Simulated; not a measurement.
# Energy ranking of BPd4 structures

Theory: DFT PBE, scalar-relativistic, plane waves, PAW. Settings: cutoff 420 eV, Γ-centred meshes spaced at most about 0.3 Å⁻¹, and about 0.25 Å⁻¹ or finer for metals (2π included), Gaussian smearing. No spin polarisation.

Formation energies are uncorrected and refer to the elements' standard structures at the same level.

All energies are static (0 K, no zero-point motion). Only the structures computed here compete, so a lower one can exist. For metals, differences of a few meV/atom aren't resolved.

Invented guesses and database cells were relaxed alike, and ends that match in structure were merged. ΔE counts from the first row. Coordination counts Pd atoms around B (those within 1.25 times the shortest such distance or 1.15 times the sum of covalent radii; a plus sign parts nearer from farther groups; the shortest distance is added where it is long for a bond). The ends were matched against large subsets of the Crystallography Open Database and the Materials Project, so a missing match doesn't prove that a structure is unreported.

```csv
#,reached from,type and space group,atoms,Å³/atom,coordination,ΔE (meV/atom),gap on mesh (eV),in databases
1,random cell,P-6m2 (No. 187),5,14.3,B 6,0,0.00,no match
2,a Materials Project cell,Pmm2 (No. 25),5,14.7,B 5,92,0.00,Materials Project
3,random cell,P-43m (No. 215),5,14.8,B 4,100,0.00,no match
4,GeF4 type (I-43m),I-43m (No. 217),5,15.5,B 4,162,0.00,no match
5,MnGa4 type (Im-3m),Im-3m (No. 229),5,14.9,B 8,202,0.00,no match
6,random cell,P6/mmm (No. 191),5,17.3,B 2+6,613,0.00,no match
7,random cell,P4/mmm (No. 123),5,18.9,B 16 from 3.5 Å,1488,0.00,no match
```

The lowest: Space group P-6m2 (No. 187), hexagonal, a = 5.417 Å, c = 2.809 Å. B is surrounded by 6 Pd at 2.12 Å, 2 B at 2.81 Å and 3 Pd at 3.13 Å; Pd on a site of symmetry mm2 is surrounded by 2 B at 2.12 Å, 6 Pd at 2.67–2.81 Å and 4 Pd at 3.05 Å; Pd on a site of symmetry -6m2 is surrounded by 2 Pd at 2.81 Å, 12 Pd at 3.05 Å and 3 B at 3.13 Å. Its energy over the elements is −0.09 eV/atom. Whether it is stable depends on the other phases of the system, which aren't compared here. It is an invented cell; the lowest one relaxed from a database has space group Pmm2 (No. 25) and lies 92 meV/atom higher.

```xyz
5
Lattice="5.4165 0.0000 0.0000 -2.7083 4.6908 0.0000 0.0000 0.0000 2.8085" Properties=species:S:1:pos:R:3 pbc="T T T"
B     2.7083    1.5636    0.0000
Pd    1.3355    2.3562    1.4043
Pd    0.0000    4.6693    1.4043
Pd   -1.3355    2.3562    1.4043
Pd    0.0000    0.0000    0.0000
```

The second: Space group Pmm2 (No. 25), orthorhombic, a = 2.855 Å, b = 4.363 Å, c = 5.887 Å. B has 3 Pd at 1.95–2.03 Å and 2 Pd at 2.18 Å; Pd on its first site is surrounded by 2 B at 2.18 Å and 10 Pd at 2.86–3.05 Å; around Pd on its second site lie 8 Pd at 2.74–2.86 Å and 2 Pd at 3.05 Å; Pd on its third site is surrounded by 2 B at 2.03 Å and 10 Pd at 2.74–3.02 Å; 1 more site not described. Counting Pd atoms around B, the first has B 6 and the second has B 5. Cells relaxed within their symmetry can be saddle points.

```yaml
crystal:
  lattice:
    - [2.85534, 0.00000, 0.00000]
    - [0.00000, 4.36279, 0.00000]
    - [0.00000, 0.00000, 5.88724]
  atoms:
    - { symbol: B, position: [0.50000, 0.00000, 0.86061] }
    - { symbol: Pd, position: [0.50000, 0.50000, 0.87561] }
    - { symbol: Pd, position: [0.00000, 0.50000, 0.33346] }
    - { symbol: Pd, position: [0.00000, 0.00000, 0.61633] }
    - { symbol: Pd, position: [0.50000, 0.00000, 0.19100] }
```

Some candidate types were left out of the draw beforehand, so a known form may be missing.
